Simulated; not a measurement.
**Relaxation of GaF3**

Wanted: the geometry at rest of GaF3 (a known structure type filled with other elements, at an estimated volume), relaxing the atoms in a fixed cell, and its electronic structure there.

Method: DFT, PBE, no spin polarisation, plane waves, PAW.

## Step 1: The cell

It takes space group R-3c (No. 167, trigonal). Conventional cell: a = 5.215 Å, b = 5.215 Å, c = 13.857 Å, α = 90.00°, β = 90.00°, γ = 120.00°. Ga (site symmetry -3) has 6 F at 1.98 Å as nearest neighbours. F (site symmetry 2) has 2 Ga at 1.98 Å as nearest neighbours.

The coordinates stand in the input below.

It starts from an earlier solution of the starting cell (checkpoint.read).

## Step 2: Relaxing

File input.yaml:

```yaml
crystal:
  lattice:
    - [5.21452, 0.0, 0.0]
    - [-2.60726, 4.515909, 0.0]
    - [-2.60726, 1.505303, 4.619076]
  atoms:
    - { symbol: Ga, position: [0.0, 0.0, 0.0] }
    - { symbol: Ga, position: [0.5, 0.5, 0.5] }
    - { symbol: F, position: [0.8584, 0.75, 0.75] }
    - { symbol: F, position: [0.25, 0.3584, 0.75] }
    - { symbol: F, position: [0.6416, 0.1416, 0.75] }
    - { symbol: F, position: [0.1416, 0.25, 0.25] }
    - { symbol: F, position: [0.75, 0.6416, 0.25] }
    - { symbol: F, position: [0.3584, 0.8584, 0.25] }
  symmetry: { tolerance: 0.0003 }
kpoints:
  mp_grid: { grid: [5, 5, 5], shift: [0, 0, 0] }
magnetization:
  spin_polarized: false
scf:
  occupations: { method: fermi_dirac }
  lower_state_search: "off"
hamiltonian:
  pseudopotentials: { kind: paw }
  xc: pbe
basis:
  ecutwfc: 420
  fft_grid_basis: typed
relax:
  max_steps: 60
output:
  forces: true
  stress: true
  eigenvalues: true
  bader: true
  populations: true
  elf: true
  write_potential: true
  volumetric_format: npy
  dos:
    e_range: [-12, 8]
    de: 0.05
    projected: { site_lists: { F: [F], Ga: [Ga] } }
  write_density: true
checkpoint:
  read: saved_state
```

Run with:

```bash
> dft run input.yaml --threads 2 --pin off --max-ram 2560MiB --backend cpu --events-out ev --progress --plain --runs-dir out
```

Q: Predict the outcome of this session. Wanted: moves; energy gained; largest move; pressure left in the fixed cell; gap; Bader charges.

As calculated:

| quantity | value |
| --- | --- |
| moves | 3 |
| energy gained | 21.7 meV/atom |
| largest move | 0.18 Å (F) |
| space group (0.01 Å), before / after | R-3c / R-3c |
| pressure left in the fixed cell | -3.5 GPa |
| gap (mesh) | 4.06 eV, direct |
| Bader charges | Ga +2.17, F -0.72 e |

**Reading.** In the fixed cell the largest move of an atom is 0.18 Å; the energy fell by 21.7 meV per atom. The fixed cell still holds a mean pressure of -3.5 GPa, so it would shrink if let free. With 12 symmetry operations imposed, the end may be a saddle point towards distortions that break them. There is a gap of 4.06 eV, direct at the points sampled; within 0.7 eV of the edges the states project mainly on F p (99 %) below and Ga s (67 %) and F s (15 %) above. A semilocal functional usually gives too small a gap. By Bader's partition Ga gives up most (+2.17 e) and F takes most (-0.72 e).

Keep in mind: the SCF threshold is loose for a stress.

Cost: the run behind this (8 atoms in its input) took 49 s on 2 threads (processor not recorded). The program was a development build.
